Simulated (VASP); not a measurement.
# H on Co(0001): binding against coverage

Aim: adsorption energy and work function of H on Co(0001) from low coverage to a full layer.

Main program and level: VASP 6.6.1; PBE, spin-polarised from a ferromagnetic start; plane waves and PAW (Co), in the first sound run; inputs show where later runs differ.

### Step 1. Set-up

The structure is hexagonal, space group P6_3/mmc (No. 194). The conventional cell has a = 2.510 Å, b = 2.510 Å, c = 4.071 Å, α = 90.00°, β = 90.00°, γ = 120.00°. Nearest to Co lie 12 Co at 2.50 to 2.51 Å.

### Step 2. The bulk reference, job relaxation, k-mesh 18×18×10

The bulk crystal is relaxed first, so that the slabs are cut at this functional's lattice.

Input file INCAR:

```
SYSTEM = Co
PREC = Accurate
ENCUT = 420
EDIFF = 1E-06
NELM = 120
ISMEAR = 1
SIGMA = 0.15
LREAL = .FALSE.
ALGO = Normal
GGA = PE
NBANDS = 19
ISPIN = 2
MAGMOM = 2 2
LASPH = .TRUE.
LMAXMIX = 4
LORBIT = 11
LWAVE = .FALSE.
LCHARG = .FALSE.
KPAR = 8
IBRION = 2
NSW = 30
ISIF = 3
EDIFFG = -0.01
POTIM = 0.4
```

Input file POSCAR:

```
Co
1.0
    2.5100000000      0.0000000000      0.0000000000
   -1.2550000000      2.1737237635      0.0000000000
    0.0000000000      0.0000000000      4.0712200000
Co
2
Direct
    0.0000000000      0.0000000000      0.0000000000
    0.3333333333      0.6666666667      0.5000000000
```

Input file KPOINTS:

```
Automatic mesh
0
Gamma
18 18 10
0 0 0
```

Potentials, in the order of the species: Co (PBE family, release 64).

Command:

```console
> mpirun -np 8 vasp_std
```

Output:

```text
[banner, memory and clock lines left out]
running    8 mpi-ranks, on    1 nodes
 distrk:  each k-point on    1 cores,    8 groups
 distr:  one band on    1 cores,    1 groups

 POSCAR found type information on POSCAR Co
 POSCAR found :  1 types and       2 ions
|                                                                             |
|           W    W    AA    RRRRR   N    N  II  N    N   GGGG   !!!           |
|           W    W   A  A   R    R  NN   N  II  NN   N  G    G  !!!           |
|           W    W  A    A  R    R  N N  N  II  N N  N  G       !!!           |
|           W WW W  AAAAAA  RRRRR   N  N N  II  N  N N  G  GGG   !            |
|           WW  WW  A    A  R   R   N   NN  II  N   NN  G    G                |
|           W    W  A    A  R    R  N    N  II  N    N   GGGG   !!!           |
|                                                                             |
|     For optimal performance we recommend to set                             |
|       NCORE = 2 up to number-of-cores-per-socket                            |
|     NCORE specifies how many cores store one orbital (NPAR=cpu/NCORE).      |
|     This setting can greatly improve the performance of VASP for DFT.       |
|     The default, NCORE=1 might be grossly inefficient on modern             |
|     multi-core architectures or massively parallel machines. Do your        |
|     Unfortunately you need to use the default for GW and RPA                |
|     calculations (for HF NCORE is supported but not extensively tested      |
|     yet).                                                                   |
|                                                                             |

 LDA part: xc-table for (Slater+PW92), standard interpolation
 POSCAR, INCAR and KPOINTS ok, starting setup
 FFT: planning ... GRIDC
 FFT: planning ... GRID_SOFT
 FFT: planning ... GRID
 WAVECAR not read
 entering main loop
       N       E                     dE             d eps       ncg     rms          rms(c)
DAV:   1     0.757148505801E+02    0.75715E+02   -0.68677E+03 17808   0.107E+03
DAV:   2    -0.125832999249E+02   -0.88298E+02   -0.79814E+02 17145   0.204E+02
DAV:   3    -0.160869991019E+02   -0.35037E+01   -0.33821E+01 18786   0.512E+01
DAV:   4    -0.161480815940E+02   -0.61082E-01   -0.61035E-01 21946   0.570E+00
DAV:   5    -0.161493792903E+02   -0.12977E-02   -0.12976E-02 19329   0.716E-01    0.146E+01
DAV:   6    -0.145257401608E+02    0.16236E+01   -0.85824E+00 18501   0.594E+01    0.707E+00
DAV:   7    -0.140963926672E+02    0.42935E+00   -0.13375E+00 19220   0.218E+01    0.376E+00
DAV:   8    -0.140768648979E+02    0.19528E-01   -0.16345E-02 22302   0.124E+00    0.164E+00
DAV:   9    -0.140626322466E+02    0.14233E-01   -0.32236E-03 25883   0.103E+00    0.417E-01
DAV:  10    -0.140619253589E+02    0.70689E-03   -0.70845E-04 22116   0.316E-01    0.505E-02
DAV:  11    -0.140619048586E+02    0.20500E-04   -0.39012E-05 23455   0.761E-02    0.335E-02
DAV:  12    -0.140619056190E+02   -0.76035E-06   -0.43037E-06 18308   0.244E-02
   1 F= -.14061906E+02 E0= -.14062106E+02  d E =-.140619E+02  mag=     3.2049
 curvature:   0.00 expect dE= 0.000E+00 dE for cont linesearch  0.000E+00
 trial: gam= 0.00000 g(F)=  0.399E-48 g(S)=  0.394E-01 ort = 0.000E+00 (trialstep = 0.100E+01)
 search vector abs. value=  0.394E-01
 bond charge predicted
       N       E                     dE             d eps       ncg     rms          rms(c)
DAV:   1    -0.145825481810E+02   -0.52064E+00   -0.40309E+00 18399   0.345E+01    0.585E+00
DAV:   2    -0.141719039210E+02    0.41064E+00   -0.14035E+00 18448   0.253E+01    0.373E+00
DAV:   3    -0.140812373554E+02    0.90667E-01   -0.18450E-01 18228   0.845E+00    0.157E+00
DAV:   4    -0.140742896786E+02    0.69477E-02   -0.32362E-03 20408   0.595E-01    0.544E-01
DAV:   5    -0.140681520840E+02    0.61376E-02   -0.98867E-04 26047   0.398E-01    0.131E-01
DAV:   6    -0.140680750725E+02    0.77012E-04   -0.22816E-04 21691   0.150E-01    0.525E-02
DAV:   7    -0.140680722344E+02    0.28381E-05   -0.14273E-05 18699   0.414E-02    0.195E-02
DAV:   8    -0.140680700223E+02    0.22121E-05   -0.65861E-07 11552   0.101E-02    0.278E-03
DAV:   9    -0.140680697723E+02    0.25000E-06   -0.10463E-07  8919   0.444E-03
   2 F= -.14068070E+02 E0= -.14068013E+02  d E =-.616415E-02  mag=     3.1649
[...]
3 F= -.14073813E+02 E0= -.14073897E+02  d E =-.119078E-01  mag=     3.1826
[...]
4 F= -.14073811E+02 E0= -.14073891E+02  d E =-.119052E-01  mag=     3.1821
[...]
5 F= -.14073855E+02 E0= -.14073935E+02  d E =-.437168E-04  mag=     3.1809
[...]
6 F= -.14073857E+02 E0= -.14073937E+02  d E =-.460465E-04  mag=     3.1804
[...]
7 F= -.14073857E+02 E0= -.14073938E+02  d E =-.465280E-04  mag=     3.1805
 curvature:  -0.59 expect dE=-0.129E-04 dE for cont linesearch -0.222E-05
 ZBRENT: bisectioning
 opt :   1.1118  next Energy=   -14.073864 (dE=-0.529E-04)
 bond charge predicted
       N       E                     dE             d eps       ncg     rms          rms(c)
DAV:   1    -0.140738627273E+02   -0.46489E-05   -0.18747E-04 18635   0.967E-02    0.158E-02
DAV:   2    -0.140738581892E+02    0.45381E-05   -0.21999E-06 15476   0.238E-02    0.829E-03
DAV:   3    -0.140738569636E+02    0.12256E-05   -0.25578E-06 14617   0.133E-02    0.340E-03
DAV:   4    -0.140738569400E+02    0.23627E-07   -0.23667E-07  8505   0.586E-03
   8 F= -.14073857E+02 E0= -.14073938E+02  d E =-.460939E-04  mag=     3.1807
 curvature:  -1.71 expect dE=-0.296E-04 dE for cont linesearch -0.838E-06
 trial: gam=-0.06417 g(F)=  0.211E-48 g(S)=  0.173E-04 ort = 0.623E-05 (trialstep = 0.959E+00)
 search vector abs. value=  0.168E-04
 reached required accuracy - stopping structural energy minimisation
```

It took 94 s on 8 MPI ranks of AMD EPYC 7R43, shared host; peak memory 1.5 GiB.

The logs omit lines about the potential files and the build; timing stands in the text.

From OUTCAR (step 2):

```text
ion  position               nearest neighbor table
   1  0.000  0.000  0.000-   2 2.50   2 2.50   2 2.50   2 2.50   2 2.50   2 2.50
   2  0.333  0.667  0.500-   1 2.50   1 2.50   1 2.50   1 2.50   1 2.50   1 2.50

  LATTYP: Found a hexagonal cell.
 ALAT       =     2.5100000000
 C/A-ratio  =     1.6220000000

 Subroutine GETGRP returns: Found 24 space group operations
 (whereof 12 operations were pure point group operations)

The static configuration has the point symmetry D_3h.
 The point group associated with its full space group is D_6h.

 Found    222 irreducible k-points:

   k-points           NKPTS =    222   k-points in BZ     NKDIM =    222   number of bands    NBANDS=     19

   dimension x,y,z NGX =    18 NGY =   18 NGZ =   28
   dimension x,y,z NGXF=    36 NGYF=   36 NGZF=   56

   ENCUT  =  420.0 eV  30.87 Ry    5.56 a.u.   4.19  4.19  6.80*2*pi/ulx,y,z

   NELECT =      18.0000    total number of electrons

 k-points in reciprocal lattice and weights: Automatic mesh
   0.00000000  0.00000000  0.00000000       0.000
   0.05555556 -0.00000000  0.00000000       0.002
   0.11111111 -0.00000000  0.00000000       0.002
   0.16666667 -0.00000000  0.00000000       0.002
   0.22222222 -0.00000000  0.00000000       0.002
   0.27777778 -0.00000000  0.00000000       0.002
   0.33333333 -0.00000000  0.00000000       0.002
   0.38888889 -0.00000000  0.00000000       0.002
   0.44444444 -0.00000000  0.00000000       0.002
[...]
0.33333333  0.27777778  0.50000000       0.004
   0.33333333  0.33333333  0.50000000       0.001

 average (electrostatic) potential at core
       1 -78.2158       2 -78.2158

 E-fermi :  10.3333

 spin component 1
 k-point     1 :       0.0000    0.0000    0.0000
  band No.  band energies     occupation
    ...
      8       8.4084      1.00000
      9       8.4084      1.00000
     10       9.5157      1.00000
     11       9.5157      1.00000
     12      10.2627      0.85374
     13      16.7430      0.00000
     14      32.3725      0.00000
     15      34.9911      0.00000
     16      34.9911      0.00000
     17      35.4942      0.00000
    ...

 k-point     2 :       0.0556   -0.0000    0.0000
  band No.  band energies     occupation
    ...
      7       8.1054      1.00000
      8       8.3529      1.00000
      9       8.3757      1.00000
     10       9.0273      1.00000
     11       9.5299      1.00000
     12      10.8798     -0.00000
     13      16.7614      0.00000
     14      31.5756      0.00000
     15      33.3714      0.00000
     16      33.7015      0.00000
    ...

 k-point     3 :       0.1111   -0.0000    0.0000
  band No.  band energies     occupation
    ...
      7       8.0693      1.00000
      8       8.2372      1.00000
      9       8.2868      1.00000
     10       8.5575      1.00000
     11       9.5658      1.00000
     12      11.8554     -0.00000
     13      16.8209      0.00000
     14      29.2914      0.00000
     15      32.0306      0.00000
     16      32.5273      0.00000
    ...

 k-point     4 :       0.1667   -0.0000    0.0000
  band No.  band energies     occupation
    ...
      7       8.1822      1.00000
      8       8.2303      1.00000
      9       8.3700      1.00000
     10       8.4438      1.00000
     11       9.6103      1.00000
     12      12.9460     -0.00000
     13      16.9336      0.00000
     14      26.7081      0.00000
     15      30.4562      0.00000
     16      31.9251      0.00000
    ...

 k-point     5 :       0.2222   -0.0000    0.0000
  band No.  band energies     occupation
    ...
      7       8.2336      1.00000
      8       8.4830      1.00000
      9       8.4952      1.00000
     10       8.7060      1.00000
     11       9.6526      1.00000
     12      14.1271      0.00000
     13      17.1111      0.00000
     14      24.1877      0.00000
     15      29.0242      0.00000
     16      31.2069      0.00000
    ...

 k-point     6 :       0.2778   -0.0000    0.0000
  band No.  band energies     occupation
    ...
      7       8.1053      1.00000
      8       8.8180      1.00000
      9       8.8562      1.00000
     10       8.9981      1.00000
     11       9.6872      1.00000
     12      15.3871      0.00000
     13      17.3267      0.00000
     14      21.8691      0.00000
     15      27.7659      0.00000
     16      29.3805      0.00000
    ...

  Total        0.0191178      0.0191178      0.0128383      0.0000000     -0.0000000      0.0000000
  in kB        1.4196756      1.4196756      0.9533619      0.0000000     -0.0000000      0.0000000
  external PRESSURE =       1.2642377 kB  Pullay stress =       0.0000000 kB

  energy-cutoff  :      420.00
  volume of cell :       21.58
      direct lattice vectors                 reciprocal lattice vectors
     2.488005121  0.000000000 -0.000000000     0.401928433  0.232053489 -0.000000000
    -1.244002561  2.154675640 -0.000000000    -0.000000000  0.464106978  0.000000000
     0.000000000 -0.000000000  4.024625301    -0.000000000  0.000000000  0.248470336

 POSITION                                       TOTAL-FORCE (eV/Angst)
 -----------------------------------------------------------------------------------
      0.00000      0.00000      0.00000        -0.000000      0.000000     -0.000000
     -0.00000      1.43645      2.01231         0.000000     -0.000000      0.000000
 -----------------------------------------------------------------------------------
    total drift:                               -0.000000      0.000000     -0.000000

  FREE ENERGIE OF THE ION-ELECTRON SYSTEM (eV)
  ---------------------------------------------------
  free  energy   TOTEN  =       -14.0738569400 eV

  energy  without entropy=      -14.0740992071  energy(sigma->0) =      -14.07393770

 reached required accuracy - stopping structural energy minimisation

 total charge
# of ion       s       p       d       tot
------------------------------------------
    1        0.491   0.526   7.266   8.283
    2        0.491   0.526   7.266   8.283
--------------------------------------------------
tot          0.982   1.052  14.533  16.567

 magnetization (x)
# of ion       s       p       d       tot
------------------------------------------
    1       -0.015  -0.056   1.682   1.610
    2       -0.015  -0.056   1.682   1.610
--------------------------------------------------
tot         -0.031  -0.113   3.365   3.221

[... 6 further parts left out ...]
```

CONTCAR:

```
Co
   1.00000000000000
     2.4880051210502860    0.0000000000000000   -0.0000000000000000
    -1.2440025605251430    2.1546756395763560   -0.0000000000000000
     0.0000000000000000   -0.0000000000000000    4.0246253011140434
  Co
     2
Direct
     0.0000000000000000    0.0000000000000000    0.0000000000000000
     0.3333333332999970    0.6666666667000030    0.5000000000000000
```

The magnetic state follows from one typed start and may not be the lowest. The run keeps the 24 symmetry operations of its start, so it cannot find a distortion of lower symmetry.

Step by step:

```csv
step,energy less that of the first step (eV),largest force (eV/Å),pressure (GPa),volume (Å³)
1,0.0000,0.0000,-5.95,22.21
2,-0.0062,0.0000,4.51,21.17
3,-0.0119,0.0000,0.01,21.59
4,-0.0119,0.0000,0.13,21.58
5,-0.0119,0.0000,0.13,21.58
6,-0.0120,0.0000,0.13,21.58
7,-0.0120,0.0000,0.13,21.58
8,-0.0120,0.0000,0.13,21.58
```

```csv
"conventional cell, symmetrised",before,after,change
a (Å),2.510,2.488,-0.9 %
b (Å),2.510,2.488,-0.9 %
c (Å),4.071,4.025,-1.1 %
volume (Å³/atom),11.11,10.79,-2.9 %
```

The relaxed structure:

```xyz
2
Lattice="2.4880 0.0000 0.0000 -1.2440 2.1547 0.0000 0.0000 0.0000 4.0246" Properties=species:S:1:pos:R:3 pbc="T T T"
Co    0.0000    0.0000    0.0000
Co    0.0000    1.4365    2.0123
```

Numbers from this step:

```
electronic cycles                                 : 49
electrons                                         : 18
free energy (TOTEN)                               : -14.07 eV
energy at zero smearing                           : -14.07 eV
Fermi energy                                      : 10.33 eV
moment of the cell, from the last line of the log : 3.181 μB
metallic                                          : yes
```

Spin moment in the PAW sphere by atom:

```csv
atom,spin moment in the PAW sphere (μB)
Co1,1.61
Co2,1.61
```

The run ended after 8 ionic steps, 0.012 eV below its first step, once forces and stress met EDIFFG = -0.01.

Energy at zero smearing: -14.07394 eV.

### Step 3. The bulk reference, job self-consistent run, k-mesh 21×21×12

Input file INCAR:

```
SYSTEM = Co
PREC = Normal
ENCUT = 320
EDIFF = 1E-06
NELM = 120
ISMEAR = 1
SIGMA = 0.15
LREAL = .FALSE.
ALGO = Fast
GGA = PE
NBANDS = 19
ISPIN = 2
MAGMOM = 2 2
LASPH = .TRUE.
LMAXMIX = 4
LORBIT = 11
LWAVE = .FALSE.
LCHARG = .FALSE.
KPAR = 8
```

Input file POSCAR:

```
Co
1.0
    2.4880051211      0.0000000000      0.0000000000
   -1.2440025605      2.1546756396      0.0000000000
    0.0000000000      0.0000000000      4.0246253011
Co
2
Direct
    0.0000000000      0.0000000000      0.0000000000
    0.3333333333      0.6666666667      0.5000000000
```

Input file KPOINTS:

```
Automatic mesh
0
Gamma
21 21 12
0 0 0
```

Command:

```console
> mpirun -np 8 vasp_std
```

Output:

```text
[banner, memory and clock lines left out]
running    8 mpi-ranks, on    1 nodes
[...]
[... a notice as in an earlier step ...]

 LDA part: xc-table for (Slater+PW92), standard interpolation
 POSCAR, INCAR and KPOINTS ok, starting setup
[...]
entering main loop
       N       E                     dE             d eps       ncg     rms          rms(c)
DAV:   1     0.629961205258E+02    0.62996E+02   -0.57096E+03 27472   0.865E+02
DAV:   2    -0.134134729961E+02   -0.76410E+02   -0.68880E+02 26138   0.183E+02
DAV:   3    -0.160834926790E+02   -0.26700E+01   -0.26007E+01 28347   0.424E+01
DAV:   4    -0.161264722433E+02   -0.42980E-01   -0.42954E-01 32114   0.462E+00
[...]
RMM:  12    -0.140892469078E+02   -0.91616E-05   -0.60315E-05 35297   0.493E-02    0.336E-02
RMM:  13    -0.140892473052E+02   -0.39732E-06   -0.14706E-05 33263   0.386E-02    0.138E-02
RMM:  14    -0.140892448246E+02    0.24805E-05   -0.58320E-06 32361   0.195E-02    0.371E-03
WARNING in EDDRMM: call to ZHEGV failed, returncode =   8  4     18
RMM:  15    -0.140892444748E+02    0.34989E-06   -0.20148E-06 20180   0.795E-03
   1 F= -.14089244E+02 E0= -.14089101E+02  d E =-.431723E-03  mag=     3.1923
```

It took 20 s on 8 MPI ranks; peak memory 1.2 GiB.

OUTCAR, selected parts (step 3):

```text
  Total        0.0625329      0.0625329      0.0124536      0.0000000      0.0000000     -0.0000000
  in kB        4.6436614      4.6436614      0.9247979      0.0000000      0.0000000     -0.0000000
  external PRESSURE =       3.4040402 kB  Pullay stress =       0.0000000 kB

 POSITION                                       TOTAL-FORCE (eV/Angst)
 -----------------------------------------------------------------------------------
      0.00000      0.00000      0.00000         0.000000      0.000000      0.000000
     -0.00000      1.43645      2.01231        -0.000000     -0.000000      0.000000
 -----------------------------------------------------------------------------------
    total drift:                               -0.000000      0.000000     -0.000000

  FREE ENERGIE OF THE ION-ELECTRON SYSTEM (eV)
  ---------------------------------------------------
  free  energy   TOTEN  =       -14.0892444748 eV

  energy  without entropy=      -14.0888127515  energy(sigma->0) =      -14.08910057

 magnetization (x)
# of ion       s       p       d       tot
------------------------------------------
    1       -0.015  -0.055   1.686   1.616
    2       -0.015  -0.055   1.686   1.616
--------------------------------------------------
tot         -0.030  -0.110   3.373   3.232

[... 3 further parts left out ...]
[key lines of the parts left out:]
E-fermi :  10.3372
```

This step gave:

```yaml
electronic_cycles: 15
free_energy_toten: -14.09 eV
energy_at_zero_smearing: -14.09 eV
fermi_energy: 10.34 eV
moment_of_the_cell_from_the_last_line_of_the_log: 3.192 μB
```

Energy at zero smearing: -14.08910 eV.

The run ends at a pressure of 0.34 GPa.

(Part 1 of 12 ends here.)

[Lines on the potential files, build, host, timing and source positions are cut from VASP's logs without a mark.]

[Logs are printed without paths, hosts, clocks, repeated set-up lines and the standing remarks that a program may print on its own settings, such as how far it seeks lower states.]

[Hosts, paths, dates, database ids (printed as entryN), source tags and the programs' standing remarks are cut or masked in the printed files.]

[Runs that stopped without an error message from VASP are left out.]

[In band tables of VASP the shares of atoms and orbitals are scaled to a sum of 1 inside the atoms' spheres.]
